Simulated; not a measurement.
# AlRuBr₂: start and end of a relaxation

The guess for AlRuBr₂ was made by a generator: random cell by space group and Wyckoff sites (P-6m2, No. 187). The dimensions are guesses.

start.cif

```cif
data_structure
_symmetry_space_group_name_H-M 'P-6m2'
_symmetry_Int_Tables_number 187
_cell_length_a 4.6841
_cell_length_b 4.6841
_cell_length_c 6.1130
_cell_angle_alpha 90.000
_cell_angle_beta 90.000
_cell_angle_gamma 120.000
_cell_volume 116.16
loop_
_atom_site_label
_atom_site_type_symbol
_atom_site_symmetry_multiplicity
_atom_site_Wyckoff_symbol
_atom_site_fract_x
_atom_site_fract_y
_atom_site_fract_z
_atom_site_occupancy
Al1 Al 1 f 0.66667 0.33333 0.50000 1
Ru1 Ru 1 b 0.00000 0.00000 0.50000 1
Br1 Br 1 c 0.33333 0.66667 0.00000 1
Br2 Br 1 d 0.33333 0.66667 0.50000 1
```

All numbers below come from an electronic-structure code, DFT PBE, scalar-relativistic, plane waves, PAW. Cutoff 420 eV, Gaussian smearing, Γ-centred meshes. Cell and atoms relax first on a coarse mesh and then on a finer one. In between, the cell is made exact in the group found at 0.06 Å. In metals the finer mesh still leaves noise of several meV/atom or more. The steps can't lower the symmetry of their start. Collinear spin, starting moments Ru 1.0 μB.

end.cif

```cif
data_structure
_symmetry_space_group_name_H-M 'P-6m2'
_symmetry_Int_Tables_number 187
_cell_length_a 4.5909
_cell_length_b 4.5909
_cell_length_c 6.2289
_cell_angle_alpha 90.000
_cell_angle_beta 90.000
_cell_angle_gamma 120.000
_cell_volume 113.69
loop_
_atom_site_label
_atom_site_type_symbol
_atom_site_symmetry_multiplicity
_atom_site_Wyckoff_symbol
_atom_site_fract_x
_atom_site_fract_y
_atom_site_fract_z
_atom_site_occupancy
Al1 Al 1 f 0.66667 0.33333 0.50000 1
Ru1 Ru 1 b 0.00000 0.00000 0.50000 1
Br1 Br 1 c 0.33333 0.66667 0.00000 1
Br2 Br 1 d 0.33333 0.66667 0.50000 1
```

The symmetry stays P-6m2 (No. 187). The volume per atom shrinks by 2.1 %, from 29.0 to 28.4 Å³. The shortest distance goes from 2.70 Å (Al–Br, Al–Ru and Ru–Br) to 2.65 Å (Al–Br, Al–Ru and Ru–Br).

```yaml
Volume_per_atom: 28.4 Å³
Density: 4.2 g/cm³
Energy_over_the_elements: +0.75 eV/atom
Gap_on_the_12×12×8_mesh_of_the_4-atom_cell: 0 eV (a metal)
Net_moment_per_atom: 0.35 μB
Moment_by_site: Ru 1.1 μB
```

Energies over the elements count from the elements' standard structures at the same level, with no fitted energy shifts. The references include crystalline Br. It can't be a ground state, since the elements alone are lower.

The last run used collinear spin and Gaussian smearing of 0.10 eV. Weakly bound directions are ill-defined at this level, which has no dispersion term. The reference form of Br is held partly by dispersion forces, which this level lacks. The magnetic state reached may not be the lowest. A structure relaxed within its symmetry needn't be a true minimum. In all, the 3 runs took 6.7 min on 1 thread of Arm Neoverse V1, with other jobs on the host. Another cell of AlRuBr2 relaxed alike, in P4/nmm, lies 0.45 eV/atom lower, so this cell isn't the stable form at this level.
